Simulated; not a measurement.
Theory: DFT PBE, scalar-relativistic, plane waves, PAW. All cells share a 420 eV cutoff and Γ-centred k meshes spaced at most about 0.3 Å⁻¹ (about 0.25 or finer for metals, 2π included). Spin is collinear in cells that carry moments; the others ran without spin or lost their moments.

Each guess is relaxed in cell and atoms at zero pressure, on a coarse mesh first where it starts far from rest and then on a converged one. The steps can't lower the symmetry of the start, but it can rise. Energies are static (0 K, no zero-point motion).

Two unrelaxed guesses for Sc3W:

A.

```yaml
crystal:
  lattice:
    - [2.96458, 0.00000, 0.00000]
    - [-1.48229, 2.56740, 0.00000]
    - [0.00000, 0.00000, 8.91184]
  atoms:
    - { symbol: Sc, position: [0.66667, 0.33333, 0.50000] }
    - { symbol: Sc, position: [0.33333, 0.66667, 0.25680] }
    - { symbol: Sc, position: [0.33333, 0.66667, 0.74320] }
    - { symbol: W, position: [0.66667, 0.33333, 0.00000] }
```

B.

```yaml
crystal:
  lattice:
    - [4.59880, 0.00000, 0.00000]
    - [0.00000, 4.59880, 0.00000]
    - [0.00000, 0.00000, 4.01463]
  atoms:
    - { symbol: Sc, position: [0.50000, 0.50000, 0.00000] }
    - { symbol: Sc, position: [0.00000, 0.50000, 0.50000] }
    - { symbol: Sc, position: [0.50000, 0.00000, 0.50000] }
    - { symbol: W, position: [0.00000, 0.00000, 0.00000] }
```

Question: Where do they end, and which end is lower?

Answer: B ends lower, by 26 meV/atom. A: P-6m2 at 17.0 Å³/atom → P-6m2 at 21.2 Å³/atom; B: P4/mmm at 21.2 Å³/atom → Pm-3m (Cu3Au (L1_2) type) at 20.7 Å³/atom. Counting all near atoms (those within 1.25 times the shortest distance at each site), the end of A and the end of B both have Sc 12, W 12. End of A. Conventional cell: a = 3.095 Å, c = 10.221 Å. Sc on a site of symmetry 3m is surrounded by 3 W at 2.95 Å, 6 Sc at 3.10 Å and 3 Sc at 3.29 Å; Sc on a site of symmetry -6m2 has 6 Sc at 3.10 Å and 6 Sc at 3.29 Å; W is surrounded by 6 Sc at 2.95 Å and 6 W at 3.10 Å. End of B. Conventional cell: a = 4.361 Å. Sc is surrounded by 4 W at 3.08 Å and 8 Sc at 3.08 Å; around W lie 12 Sc at 3.08 Å.

Ends held by symmetry can be saddle points. Neither end is the lowest form computed: that has the Ni3Sn (D0_19) type, space group P6_3/mmc (No. 194) and lies 56 meV/atom below the better end. Even the lowest of the cells shown lies +0.26 eV/atom against the elements. The k mesh leaves some 4 meV/atom of noise in the energy of each metallic cell. These runs have no spin–orbit coupling, which can matter for W. Another magnetic order may lie lower. Some candidate types were left out of the draw beforehand, so a known form may be missing.
